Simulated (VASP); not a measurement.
Here is a VASP 6.6.1 calculation.

INCAR

```
SYSTEM = HgS
ALGO     = Normal         ! electronic algorithm
EDIFF    = 1E-7           ! SCF threshold, eV
EDIFFG   = -0.005         ! ionic threshold
ENCUT    = 600            ! plane-wave cutoff, eV
GGA      = PE             ! functional
IBRION   = 2              ! ionic algorithm
ISIF     = 3              ! what is computed and relaxed
ISMEAR   = -1             ! smearing method
LASPH    = .TRUE.         ! aspherical terms in the spheres
LCHARG   = .FALSE.        ! write CHGCAR
LREAL    = .FALSE.        ! projectors in reciprocal space
LWAVE    = .FALSE.        ! write WAVECAR
NELM     = 80             ! most SCF steps
NSW      = 80             ! ionic steps
PREC     = Accurate       ! precision mode
SIGMA    = 0.02           ! smearing width, eV
```

The input KPOINTS:

```
k-points
0
G
  8 8 8
  0 0 0
```

The input POSCAR:

```
HgS
1.0
    3.0242923459      0.0000000000      0.0000000000
    0.0000000000      3.0242923459      0.0000000000
    0.0000000000      0.0000000000      3.0242923459
Hg S
1 1
Direct
    0.0000000000      0.0000000000      0.0000000000
    0.5000000000      0.5000000000      0.5000000000
```

Potentials or basis: VASP PAW PBE potentials, release 64 (Hg, S).

Run with:

```console
$ cat potpaw_PBE.64/Hg/POTCAR potpaw_PBE.64/S/POTCAR > POTCAR
$ mpirun -np 1 vasp_std > vasp.out
```

(1) What does it give for the space group after relaxing (to 0.05 Å)?

(2) Estimate the relaxed volume.

(3) Predict the band gap on the k mesh.

Answers

(1) Pm-3m (No. 221).

(2) 20.87 Å³/atom.

(3) none (metal or under the smearing width).

Caveat: the volume moved by over 15 % at a fixed basis, so the end points are rough.

The PBE cell relaxation behind this (2 atoms in its input) needed 69 s of wall time on one MPI rank of Intel Xeon Platinum 8259CL (Skylake/Cascade Lake). The host was shared with other jobs, which can slow a run.
